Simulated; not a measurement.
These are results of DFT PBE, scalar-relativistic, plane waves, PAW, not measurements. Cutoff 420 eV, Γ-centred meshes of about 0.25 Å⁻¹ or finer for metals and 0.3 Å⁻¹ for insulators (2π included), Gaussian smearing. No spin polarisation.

Relaxed structures of Ca3As2, with energies over the first row. Coordination counts As atoms around Ca (those within 1.25 times the shortest such distance or 1.15 times the sum of covalent radii; a slash parts the counts of unlike sites).

```
#                                    form              sites  V (Å³/atom)  coordination  ΔE (meV/atom)
1  anti-La2O3 (A sesquioxide) type, P-3m1   Ca 1a, 2d; As 2d         28.7        Ca 4/6              0
2                                    R-3c  Ca 18e; As 6b, 6a         31.0          Ca 3            127
3                                  P4/mbm   Ca 4h, 2a; As 4g         26.5        Ca 4/6            133
```

A further structure, relaxed alike:

```
Ca As
1.0
     3.74772    2.16375    6.45556
    -3.74772    2.16375    6.45556
     0.00000   -4.32750    6.45556
Ca As
6 4
Direct
  0.25000 0.95947 0.54053
  0.54053 0.25000 0.95947
  0.95947 0.54053 0.25000
  0.45947 0.75000 0.04053
  0.75000 0.04053 0.45947
  0.04053 0.45947 0.75000
  0.35684 0.35684 0.35684
  0.14316 0.14316 0.14316
  0.64316 0.64316 0.64316
  0.85684 0.85684 0.85684
```

Task: Place it among the others.

Result: It falls between rows 1 and 2, 23 meV/atom above row 1, with space group R-3c (No. 167) and 31.4 Å³/atom; it is of the anti-corundum type. Counting As atoms around Ca, this cell has Ca 4 and row 1 has Ca 4/6. Ca is surrounded by 4 As at 2.91–3.00 Å; As is surrounded by 6 Ca at 2.91–3.00 Å.

With atoms moved at random, row 1 and the further cell came back. Row 2 and row 3 had no clear such test and can be saddle points.

Wall time of the runs, where recorded: PBE cell relaxation (4 runs, 5 to 10 atoms), 7.7 to 12 min each on one thread; PBE phonon run, 33 min on 3 threads. They ran on Intel Xeon at 2.5 GHz (Skylake/Cascade Lake). Launch command of the longest: `dft run input.yaml --threads 3 --pin off --max-ram 7680MiB --backend cpu --events-out ev --progress --plain --runs-dir out`. This isn't a like-for-like benchmark. The hosts were shared, and the program was a development build.
